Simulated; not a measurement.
A set of 12 reactions (ligand exchange), with CCSD(T)/CBS values in kJ/mol:

| reaction | ΔE |
| --- | --- |
| `CC[SiH](F)F` + `CN[SiH2]O` → `CN([SiH2]O)[SiH](F)F` + `CC` | -83.0 |
| `C[NH][Ti]([F])([F])[F]` + HCl → `[F][Ti]([F])([F])[Cl]` + CH₃NH₂ | -53.3 |
| `CC[SiH](F)F` + `[CH3][AlH][OH]` → `[CH3][AlH][O][SiH](F)F` + `CC` | -148.8 |
| `O=C[NH][GeH2][OH]` + `NCF` → `[OH][GeH2][NH]CF` + `NC=O` | 2.4 |
| `O=C[NH][GeH2][OH]` + `SS` → `[OH][GeH2][S]S` + `NC=O` | -33.1 |
| `C[NH][Ti]([F])([F])[F]` + HBr → `[F][Ti]([F])([F])[Br]` + CH₃NH₂ | -55.4 |
| `C[NH][Ti]([F])([F])[F]` + H₂Se → `[F][Ti]([F])([F])[SeH]` + CH₃NH₂ | -6.3 |
| `O=C[NH][GeH2][OH]` + `O[SiH3]` → `[OH][GeH2][O][SiH3]` + `NC=O` | -34.2 |
| `C[NH][Ti]([F])([F])[F]` + H₂S → `[F][Ti]([F])([F])[SH]` + CH₃NH₂ | 2.1 |
| `[O]=[Mo]([OH])([OH])([OH])[Cl]` + H–F → `[O]=[Mo]([OH])([OH])([OH])[F]` + HCl | 3.0 |
| `CC[SiH](F)F` + HBr → `CC[SiH](F)Br` + H–F | 48.4 |
| `FC(F)(F)[Si](F)(F)F` + CH₃NH₂ → `CN[Si](F)(F)F` + `FC(F)F` | -129.1 |

Computed with an electronic-structure code on PBE0-D4/def2-TZVP structures; ΔE is electronic, products minus reactants. CCSD(T)/CBS adds triple-zeta CCSD(T) − MP2 to the extrapolated MP2 energy (def2 sets, frozen cores). This one scheme is used for every species. DFT in def2-TZVPP. def2 core potentials past Kr. For Br, Ge, Mo, Se, Ti outer-core shells are correlated without core-valence functions, which leaves a few kJ/mol of doubt a bond. Scalar relativity is left out up to krypton. One conformer a species, not always the lowest.

(1) Give the mean, mean absolute and largest difference (level minus CCSD(T)/CBS, kJ/mol) for: PBE-D4, r2SCAN-D4, PBE0-D4, ωB97M-V, B2PLYP, PBE, r2SCAN, PBE0, MP2/def2-TZVPP, SCS-MP2/def2-TZVPP, CCSD/def2-TZVPP, MP2/def2-QZVPP, HF/CBS(def2), CCSD/CBS(def2). (An estimate is asked.)

The largest T1 diagnostic in the set is 0.025, for `[F][Ti]([F])([F])[SH]` (customary mark 0.02).

CCSD(T)/CBS is a level of theory with its own doubt, and the functionals carry their triple-zeta basis error, so these figures describe this set and don't rank the functionals.

## Answers

(1) Computed: 
```
             level  mean  mean absolute  largest
            PBE-D4  -1.8            9.2     17.5
         r2SCAN-D4  -4.8            7.5    -16.5
           PBE0-D4  -3.1            6.4    -10.2
           ωB97M-V  -1.9            4.6    -16.1
            B2PLYP  -3.0            5.3     10.3
               PBE  -2.3           10.1     17.7
            r2SCAN  -5.0            8.0    -17.6
              PBE0  -3.5            7.3    -11.5
    MP2/def2-TZVPP  -0.9            3.2     12.1
SCS-MP2/def2-TZVPP  -0.4            2.9      6.6
   CCSD/def2-TZVPP   0.0            4.1    -13.5
    MP2/def2-QZVPP  -1.0            3.7     15.9
      HF/CBS(def2)  -7.5           13.5    -29.6
    CCSD/CBS(def2)   0.1            2.6     -6.8
```

Wall times of runs on species here (2 to 14 atoms): PBE-D4/def2-TZVPP single point (31 runs), 0.2 to 8 s each on 2 to 4 threads, plus one NVIDIA H100 GPU for one of the runs; r2SCAN-D4/def2-TZVPP single point (31 runs), 0.45 to 16 s each on 2 to 4 threads, plus one NVIDIA H100 GPU for one of the runs; CCSD(T)/def2-QZVPP single point (8 runs), 0.75 s to 4.8 min each on 2 to 4 threads; wB97M-V/def2-TZVPP single point (31 runs), 0.55 to 33 s each on 2 to 4 threads, plus one NVIDIA H100 GPU for one of the runs; PBE0-D4/def2-TZVP relaxation (31 runs), 0.6 s to 2.4 min each on 2 to 4 threads, plus one NVIDIA H100 GPU for 3 of the runs; PBE0-D4/def2-TZVP vibrational analysis (26 runs), 1.2 s to 3.7 min each on 2 to 4 threads. They ran on various AMD EPYC, Arm Neoverse and Intel Xeon processors (where recorded). Some hosts and some GPUs were shared with other jobs. The program was a development build.
